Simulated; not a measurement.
## Equilibrium volume of CuO by functional

```yaml
crystal:
  lattice:
    - [0.00000, 2.26180, 2.26180]
    - [2.26180, 0.00000, 2.26180]
    - [2.26180, 2.26180, 0.00000]
  atoms:
    - { symbol: Cu, position: [0.00000, 0.00000, 0.00000] }
    - { symbol: O, position: [0.25000, 0.25000, 0.25000] }
```

Conventional cell: a = 4.524 Å, b = 4.524 Å, c = 4.524 Å, α = 90.00°, β = 90.00°, γ = 90.00°. Cu (atom 1) is surrounded by 4 O at 1.96 Å. O (atom 2) is surrounded by 4 Cu at 1.96 Å.

The structure comes from a relaxation in the same program, started in the zincblende type, and has space group F-43m. Whether it is a known phase or the ground state wasn't checked.

All-electron LAPW, scalar-relativistic.

Numerical set-up: a Γ-centred 16×16×16 k mesh, Fermi–Dirac smearing of 0.05 eV, basis error target 1 meV/atom, no spin polarisation.

With PBE, a Birch–Murnaghan fit over five volumes gives V0 = 11.57 Å³/atom, B0 = 137.1 GPa and B0′ = 4.67. At the listed cell (11.57 Å³/atom) the functionals give these pressures:

| functional | P (GPa) |
| --- | --- |
| PBE | 0.05 |
| LDA | -12.75 |
| PBEsol | -6.98 |
| r²SCAN | -5.89 |

(1) Taking the stiffness at this cell, B = B0 + B0′P = 137.3 GPa, to hold for all functionals, estimate each one's zero-pressure volume for this shape.

## Answers

(1) Murnaghan's form from the cell, V0 = V (1 − B0′P/B)^(−1/B0′), gives PBEsol 11.05, r²SCAN 11.13 Å³/atom, against 11.57 for PBE; in length, PBEsol -1.5 %, r²SCAN -1.3 % from PBE. Each functional's own stiffness differs, by 20 to 30 % at times, and the shifts of volume are uncertain by as much. LDA lies too far from zero pressure for this estimate.

Run times: 8 timed runs behind this (inputs of 2 atoms) took 40 to 57 s of wall time each (median 44 s), on one thread of AMD EPYC 7R43 (Zen 3) or Arm Neoverse V2. Launch command: `dft run input.yaml --threads 1 --pin off --max-ram 2048MiB --backend cpu --events-out ev --progress --plain --runs-dir out`. The hosts were shared, and the program was a development build.
